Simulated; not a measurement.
input.yaml

```yaml
crystal:
  lattice:
    - [4.6382998794, 0.0, 0.0]
    - [-2.3191499397, 4.0168855259, 0.0]
    - [0.0, 0.0, 2.8432778261]
  atoms:
    - { symbol: Ti, position: [0.0, 0.0, 0.0], spin: 1.0 }
    - { symbol: Ti, position: [0.3333333333, 0.6666666667, 0.5], spin: 1.0 }
    - { symbol: Ti, position: [0.6666666667, 0.3333333333, 0.5], spin: 1.0 }
hamiltonian:
  xc: pbe
  pseudopotentials:
    kind: paw
    paw:
      Ti: "pseudopotentials/Ti.paw"
basis:
  ecutwfc: 420
  fft_grid_basis: typed
kpoints:
  mp_grid: { grid: [8, 8, 11], shift: [0, 0, 0] }
magnetization:
  spin_polarized: true
scf:
  occupations: { method: fermi_dirac, width: 0.05 }
relax:
  max_steps: 60
  f_tol: 0.01
  cell: {}
```

and its output:

```
Engine: dft, aarch64-unknown-linux-gnu
Pseudopotentials: kind: paw
Pseudopotential: Ti, paw, valence charge 12, recommended cutoff 420 eV (normal) 
Functional definition: PBE
  parameter kappa = 0.804
  parameter beta = 0.06672455060314922
  exchange = pbe_x(kappa = kappa, mu = beta*pi^2/3)
  correlation = pbe_c(beta = beta)
Crystal: 3 atoms, lattice volume = 52.975 Å³
Basis set: ecut = 420 eV, 1071 PW (Γ), exchange–correlation on 64×64×40 points (8 copies of the dense FFT grid, shifted against one another)
Bands: 24, of which v1, the nominal top of the filled ones, is band 18 counted from 1 (17 counted from 0)
Symmetry: 24 space group operations
Space group: P6/mmm (ITA 191), of the structure as read, at distance tolerance 3.8e-5 Å
Magnetic group: BNS 191.233 (UNI 1463), of the structure as read, at distance tolerance 3.8e-5 Å
k-points: 60 of 704
Non-local potential: Ti, projectors of the file, l = 0: 3, l = 1: 2, l = 2: 3, l = 3: 1
PAW form: soft (Blöchl's): semilocal exchange-correlation on the pseudo side does not see the compensation charge
PAW one-centre angular grid: Ti, 590 points (default); XC on 64 Gauss nodes
Initial density: superposition of atomic densities (chi_scale 0.1, normalization cell)
Starting moments: Σ|m| = 3 μB on 3 of 3 sites
Initial wavefunctions: pseudopotential atomic-orbital guess
Functional: x = pbe(κ = 0.804, μ = 0.2195149727645171), c = pbe(β = 0.06672455060314922)
SCF iter   1: F=—  HF=-7499.168938 eV  |F-HF|=—  |Δ(HF+E_count)|=         —  Δρ=5.69e-2 (↑5.69e-2 ↓1.68e-2)  dr2=1.84e0  dr2_m=4.81e-1  M=1.590 μB ∫|m|=1.590 μB  β_m=0.30  ethr=3.10e-3  ⟨swp⟩=4.2  Hψ=9637  notcnv=0
Mixer restart at iter 1: flushing history
SCF iter   2: F=—  HF=-7498.655326 eV  |F-HF|=—  |Δ(HF+E_count)|=   5.14e-1  Δρ=3.95e-2 (↑3.95e-2 ↓1.54e-2)  dr2=7.57e-1  dr2_m=2.88e-1  M=1.415 μB ∫|m|=1.415 μB  β_m=0.61  ethr=3.10e-3  ⟨swp⟩=2.1  Hψ=4618  notcnv=0  defer=49
SCF iter   3: F=—  HF=-7498.837932 eV  |F-HF|=—  |Δ(HF+E_count)|=   1.83e-1  Δρ=1.11e-2 (↑1.11e-2 ↓1.06e-2)  dr2=3.07e-2  dr2_m=5.12e-2  M=0.739 μB ∫|m|=0.739 μB  β_m=0.75  ethr=2.10e-3  ⟨swp⟩=3.2  Hψ=5094  notcnv=0  defer=49
SCF iter   4: F=—  HF=-7498.965472 eV  |F-HF|=—  |Δ(HF+E_count)|=         —  Δρ=1.50e-2 (↑1.50e-2 ↓1.33e-2)  dr2=4.67e-1  dr2_m=4.02e-2  M=0.160 μB ∫|m|=0.232 μB  β_m=0.75  ethr=8.53e-5  ⟨swp⟩=3.0  Hψ=6690  notcnv=0  defer=13
Mixer restart at iter 4: flushing history
SCF iter   5: F=—  HF=-7498.943593 eV  |F-HF|=—  |Δ(HF+E_count)|=   2.19e-2  Δρ=3.11e-2 (↑3.07e-2 ↓3.11e-2)  dr2=3.76e0  dr2_m=7.64e-3  M=0.074 μB ∫|m|=0.202 μB  β_m=0.39  ethr=8.53e-5  ⟨swp⟩=4.4  Hψ=10680  notcnv=0  defer=2  recentre
...
SCF iter   7: F=—  HF=-7499.029031 eV  |F-HF|=—  |Δ(HF+E_count)|=  6.46e-11  Δρ=4.41e-8 (↑3.46e-8 ↓4.41e-8)  dr2=2.41e-13  dr2_m=6.50e-13  M=0.000 μB ∫|m|=0.000 μB  β_m=0.84  ethr=1.00e-12  ⟨swp⟩=1.1  Hψ=2888  notcnv=0
SCF iter   8: F=-7499.029031 eV  HF=-7499.029031 eV  |F-HF|=0.00e0  |Δ(HF+E_count)|=  2.73e-12  Δρ=2.32e-8 (↑1.16e-8 ↓2.32e-8)  dr2=5.70e-13  dr2_m=6.37e-14  M=0.000 μB ∫|m|=0.000 μB  ethr=1.00e-12  ⟨swp⟩=3.0  Hψ=9055  notcnv=0
the starting moments were not kept: the SCF closed with an absolute magnetisation of 3.2e-6 μB, where they sum to 3 μB in size (3 sites). That is at most 0.1 of that sum. Measured as dr2_m measures the in/out step, that magnetisation stands 1.5e-12 eV from none, at or under the dr2_threshold of 3.0e-11 eV: it is no larger than a step whose dr2_m would equal this threshold.
SCF 5 converged in 8 iterations: F = -7499.029031 eV  dr2 = 5.70e-13
relax step   5: F+E_penalty+E_count = -7499.02903123 eV  Δ(F+E_penalty+E_count) = +1.825e-4 eV  max|allowed force component| = 7.401e-17 eV/Å  Δτ_max = 0.0000 Å  P = +0.005 GPa  Ω = 51.427 Å³  stress off target by 1.64e-2 GPa  SCF on the basis re-selected at this cell (its energy is not comparable with the rows above)  (8 SCF iters)
basis re-selected at this cell: Δ(F+E_penalty+E_count) = +1.825e-4 eV, ΔP = +0.008 GPa vs the last step (what re-selecting the basis moved, of the pressure what is left beyond the Pulay correction that the steps carried, after the strain that the cell walked since its last selection, with what the two solves' SCF thresholds leave and, on support functions, any second-order correction that the steps lacked; it is no measure of the basis error at this ecutwfc). This SCF's stress stands 1.64e-2 GPa from its target on what of the cell is left free (relax.cell.stress_tol is 5.00e-2 GPa) and its largest allowed force component is 7.40e-17 eV/Å (relax.f_tol is 1.00e-2 eV/Å): within both
SCF converged after 8 iterations
Magnetization: 0.0000 μB (18.0000 up, 18.0000 down)
Absolute magnetization: 0.0000 μB (∫|ρ↑−ρ↓|, with the PAW one-centre terms)
Spin contamination: 0.0000 ħ² per cell (⟨S²⟩ above its minimum at these occupations)
Per-site moments (μB) at R_I (Å): [(-1.179535972236191e-6, 1.1675663518435797), (6.840159991532887e-7, 1.0908458578795708), (6.840159990566306e-7, 1.0908458578795708)]
Free energy (F): -7499.029031 eV
Harris-Foulkes:  -7499.029031 eV  (|F-HF|=0.00e0)
Internal energy: -7499.006433 eV  (E = F + TS)
E sigma→0 (E₀):  -7499.017732 eV
Entropy (-TS):   -0.022598 eV (-7.533 meV/atom)
Fermi energy:    13.469839 eV
--- Per-component energies (eV) ---
  E_band       = -466.092146
  E_kinetic    = 817.995139
  E_local      = -2426.587906  (includes V_loc(G=0)·N_el)
  E_nonlocal   = 24.497751
  E_hartree    = 998.656552
  E_xc         = -292.678687
  E_vxc        = -366.194465  (∫ρ·V_xc dr)
  E_paw        = -3143.039116  (= ΣΔE_a)
  E_vpaw       = -513.116161  (= ΣTr[D̂ρ^β])
  E_aug_tail   = 0.000368  (compensation charges beyond the density's cutoff)
  E_ewald      = -3477.850533
  E_smearing   = -0.022598  (= −TS)
  E_closure    = 0.000000  (closes the sum)
  Σ components = -7499.029031   (vs F -7499.029031, Δ=0.00e0)
--- Forces (eV/Å), atoms counted from 1 ---
  atom   1  Ti     0.00000000    -0.00000000     0.00000000
  atom   2  Ti     0.00000000     0.00000000     0.00000000
  atom   3  Ti     0.00000000    -0.00000000    -0.00000000
  max |Σ_I F_I| component: 3.70e-17 eV/Å
--- Stress (GPa, compression-positive) ---
       -0.001402      -0.000000      -0.000000
        0.000000      -0.001402      -0.000000
       -0.000000      -0.000000       0.016429
  P = ⅓ Tr σ = 0.0045 GPa (0.045 kbar)
--- Relaxed structure (4 steps of the walk, 4 accepted, 1 SCFs on fresh bases) ---
  F+E_penalty+E_count = -7499.02903123 eV   max|allowed force component| = 7.401e-17 eV/Å   (the final SCF, on the basis selected at the relaxed cell)
  cell:  # Å, volume = 51.4267 Å³
    - [4.580364725026608, 0.0, 0.0]
    - [-2.290182362513304, 3.9667122104711674, 0.0]
    - [0.0, 0.0, 2.830463883257163]
  atoms:
    - { symbol: Ti, position: [2.7009229923409646e-35, -1.864560867663561e-35, 0.0] }
    - { symbol: Ti, position: [0.3333333333333333, 0.6666666666666666, 0.5000000000000001] }
    - { symbol: Ti, position: [0.6666666666666666, 0.3333333333333333, 0.5000000000000001] }
```

Cost: a run of the PBE relaxation behind this (3 atoms in its input) took 41 s of wall time on 2 threads of Arm Neoverse V1, with a peak memory of 0.41 GiB. Command: `dft run input.yaml --threads 2 --pin off --max-ram 6144MiB --backend cpu --events-out ev --progress --plain --runs-dir out`. The host was shared with other jobs. The program was a development build.
